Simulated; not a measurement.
Level of theory: DFT PBE, scalar-relativistic, plane waves, PAW. All cells share a 420 eV cutoff and Γ-centred k meshes spaced about 0.3 Å⁻¹ or finer (0.25 for metals, 2π included). No spin polarisation.

Relaxed structures of Zn6O, with energies over the first row. Coordination counts Zn atoms around O (those within 1.25 times the shortest such distance or 1.15 times the sum of covalent radii, 1.27 where that leaves under three).

```
#   form                            sites  V (Å³/atom)  coordination  ΔE (meV/atom)
1   P3m1  Zn 1b, 1a, 1a, 1b, 1a, 1b; O 1b         14.7           O 4              0
2  P-3m1              Zn 2d, 2d, 2d; O 1a         14.0           O 6             13
3  P-31c                     Zn 12i; O 2c         14.4           O 6            100
4    R-3                     Zn 18f; O 3a         14.4           O 6            100
5   R-3m              Zn 6c, 9e, 3b; O 3a         14.4           O 2            132
```

A further structure, relaxed alike:

```yaml
crystal:
  lattice:
    - [-3.45822, 3.45822, 2.47367]
    - [3.45822, -3.45822, 2.47367]
    - [3.45822, 3.45822, -2.47367]
  atoms:
    - { symbol: Zn, position: [0.75000, 0.25000, 0.50000] }
    - { symbol: Zn, position: [0.25000, 0.75000, 0.50000] }
    - { symbol: Zn, position: [0.70503, 0.70503, 0.41006] }
    - { symbol: Zn, position: [0.29497, 0.29497, 0.58994] }
    - { symbol: Zn, position: [0.70503, 0.29497, 0.00000] }
    - { symbol: Zn, position: [0.29497, 0.70503, 0.00000] }
    - { symbol: O, position: [0.50000, 0.50000, 0.00000] }
```

Task: Place it among the others.

Result: It falls between rows 2 and 3, 79 meV/atom above row 1, with space group I4/mmm (No. 139) and 16.9 Å³/atom. Counting Zn atoms around O, this cell and row 1 both have O 4. Around Zn on a site of symmetry -4m2 lie 2 Zn at 2.47 Å and 8 Zn at 2.78 Å; around Zn on a site of symmetry m2m lie 1 O at 2.01 Å and 8 Zn at 2.63–2.84 Å; O is surrounded by 4 Zn at 2.01 Å.

For metals, differences of a few meV/atom aren't resolved. Trial moments fell under 0.15 μB along the way in P3m1, P-3m1, I4/mmm, P-31c, R-3 and R-3m; another start might hold them. Cells relaxed within their symmetry can be saddle points.

Wall-clock times, where recorded: PBE single point (12 runs, 7 to 14 atoms), 21 to 64 s each on one thread; PBE cell relaxation (6 runs, 7 to 14 atoms), 57 s to 3.9 min each on one thread; PBE phonon run, 11 min on 3 threads. They ran on Arm Neoverse V2. Launch command of the longest: `dft run input.yaml --threads 3 --pin off --max-ram 7680MiB --backend cpu --events-out ev --progress --plain --runs-dir out`. This isn't a like-for-like benchmark. The hosts were shared, and the program was a development build.
